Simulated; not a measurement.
Level of theory: DFT PBE, scalar-relativistic, plane waves, PAW. Settings: cutoff 420 eV, Γ-centred meshes spaced at most about 0.3 Å⁻¹, and about 0.25 Å⁻¹ or finer for metals (2π included), Gaussian smearing. No spin polarisation.

These are static total energies at zero pressure.

Compare these two cells of LuHf2O2, each relaxed at this level.

A. Space group Cmmm (No. 65), orthorhombic, a = 5.524 Å, b = 10.314 Å, c = 3.222 Å. Lu has 4 O at 2.21 Å, 2 Lu at 3.22 Å, 8 Hf at 3.61 Å and 4 Hf at 3.84 Å; Hf is surrounded by 2 O at 2.08 Å, 5 Hf at 3.22–3.35 Å, 4 Lu at 3.61 Å, 6 O at 3.80–3.84 Å and 2 Lu at 3.84 Å; O is surrounded by 2 Hf at 2.08 Å, 2 Lu at 2.21 Å and 1 O at 2.49 Å.

B. Space group P-3m1 (No. 164), trigonal, a = 3.418 Å, c = 8.895 Å. Lu is surrounded by 6 Lu at 3.42 Å and 6 Hf at 3.45 Å; Hf has 3 O at 2.11 Å, 1 O at 2.48 Å, 6 Hf at 3.42 Å and 3 Lu at 3.45 Å; O has 3 Hf at 2.11 Å, 1 Hf at 2.48 Å and 3 O at 2.62 Å.

Question: Which is lower in energy, and by how much?

Answer: A is lower, by 79 meV/atom. A has space group Cmmm (No. 65), 18.4 Å³/atom and no gap on its mesh; B has space group P-3m1 (No. 164), 18.0 Å³/atom and no gap. Counting O atoms around Hf and Lu (those within 1.25 times the shortest such distance or 1.15 times the sum of covalent radii; a plus sign parts nearer from farther groups; the shortest distance is added where it is long for a bond), A has Lu 4, Hf 2 and B has Lu 6 from 4.1 Å, Hf 3+1. Both come from invented guesses.

Spin–orbit coupling, which can matter for Hf, is left out. In Cmmm, P-3m1 an odd number of electrons in the primitive cell allows no gap without spin; a larger cell or a magnetic state could open one. A magnetic state wasn't ruled out in cells without spin, among them Cmmm, P-3m1. Cells relaxed within their symmetry can be saddle points.
